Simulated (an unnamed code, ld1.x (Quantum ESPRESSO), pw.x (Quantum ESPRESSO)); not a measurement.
## Equation-of-state test of one RRKJ potential (beryllium)

```
Element                 : Be (Z = 4)
Generator               : ld1.x (Quantum ESPRESSO) 7.5
Type                    : norm-conserving RRKJ (Kleinman–Bylander form)
Functional              : PBE
Relativity              : scalar-relativistic
Frozen core             : [He]
Valence charge          : 2
Reference configuration : 2s2 2p0
Partial waves           : 2s (bound): rc 1.95 bohr; 2p (bound, empty): rc 4.10 bohr; 3d channel at 0.45 Ry: rc 3.75 bohr
Local potential         : all-electron potential smoothed inside 3.15 bohr (lloc = -1)
Core correction         : Bessel-smoothed model core, default radius (core density twice the valence density)
rho0                    : 0.02
```

Crystal test: fcc Be in pw.x 7.5, no spin, 18³ k-points, Fermi–Dirac smearing 0.01 Ry, cutoffs 50/200 Ry. The reference is all-electron LAPW (unnamed code) with the same functional, mesh and smearing; V0 and B0 come from Birch–Murnaghan fits to the pressures at five volumes. Errors are pseudo minus all-electron; Δ is the rms difference of the E(V) curves that follow from these fits, minima aligned, over ±6 % about the mean V0. Mesh and smearing are coarse, so the numbers serve the comparison and aren't converged zero-temperature values; the lattice is a test structure that the element need not adopt.

All-electron: a0 = 3.160 Å (V0 = 7.89 Å³/atom), B0 = 119.0 GPa.

Problem. How far does the potential miss the all-electron equation of state?

Solution. mean pressure error (GPa): -66.19. The pressure does not cross zero within the volumes sampled, so no fit is given. The largest radius (4.10 bohr) exceeds half the bond length (2.11 bohr), so the spheres overlap, which is one possible source of error among others. This is a poor potential for the solid. The pseudo pressure rises with volume over the whole range, a mechanical instability.

```json
{"V (Å³/atom)": "7.518", "P all-electron (GPa)": "6.22", "P pseudo (GPa)": "-70.04"}
{"V (Å³/atom)": "7.716", "P all-electron (GPa)": "2.75", "P pseudo (GPa)": "-68.11"}
{"V (Å³/atom)": "7.914", "P all-electron (GPa)": "-0.36", "P pseudo (GPa)": "-66.20"}
{"V (Å³/atom)": "8.112", "P all-electron (GPa)": "-3.15", "P pseudo (GPa)": "-64.31"}
{"V (Å³/atom)": "8.310", "P all-electron (GPa)": "-5.65", "P pseudo (GPa)": "-62.46"}
```

Problem. At the middle volume, how do free energy and pressure move when the wave cutoff is lowered (ecutrho kept at four times it)?

Solution.

| cutoff (Ry) | shift of F (meV/atom) | shift of P (GPa) |
| --- | --- | --- |
| 22 | +33.9 | -0.83 |
| 30 | +13.6 | -1.06 |
| 40 | +1.2 | -0.32 |

The run at the middle volume (195 k-points, 5 iterations) took about 2.4 s on one core of a shared host (Neoverse-V2, 96 threads, 742 GiB, load 39).
